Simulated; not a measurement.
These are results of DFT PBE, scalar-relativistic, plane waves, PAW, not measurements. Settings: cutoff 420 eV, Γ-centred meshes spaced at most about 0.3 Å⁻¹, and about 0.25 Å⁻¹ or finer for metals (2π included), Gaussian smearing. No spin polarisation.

These are static total energies at zero pressure.

**Question.** Order these relaxed structures of Hf5F by energy, lowest first, with the energy over the lowest of them.
1.

```
CELL_PARAMETERS angstrom
3.18030 0.00000 0.00000
-1.59015 2.75422 0.00000
0.00000 0.00000 13.75890
ATOMIC_POSITIONS crystal
Hf 0.66667 0.33333 0.86491
Hf 0.00000 0.00000 0.68872
Hf 0.66667 0.33333 0.50000
Hf 0.00000 0.00000 0.31128
Hf 0.66667 0.33333 0.13509
F 0.00000 0.00000 0.00000
```

2.

```
CELL_PARAMETERS angstrom
3.11767 0.00000 0.00000
0.00000 3.11767 0.00000
0.00000 0.00000 12.55847
ATOMIC_POSITIONS crystal
Hf 0.50000 0.50000 0.31364
Hf 0.50000 0.50000 0.68636
Hf 0.00000 0.00000 0.14355
Hf 0.00000 0.00000 0.85645
Hf 0.00000 0.00000 0.50000
F 0.50000 0.50000 0.00000
```

**Answer.** 1 (0 meV/atom), 2 (121 meV/atom). Forms: cell 1 P-6m2; cell 2 P4/mmm. Counting Hf atoms around F (those within 1.25 times the shortest such distance or 1.15 times the sum of covalent radii, 1.27 where that leaves under three; the shortest distance is added where it exceeds 1.18 times the sum of covalent radii): cell 1 has F 6; cell 2 has F 8 from 2.8 Å. Both come from invented guesses.

Spin–orbit coupling, which can matter for Hf, is left out. A magnetic state wasn't ruled out in cells without spin, among them P-6m2, P4/mmm. Cells relaxed within their symmetry can be saddle points. Some structure types and database cells were kept out of the candidates from the start, so a known form may be missing.
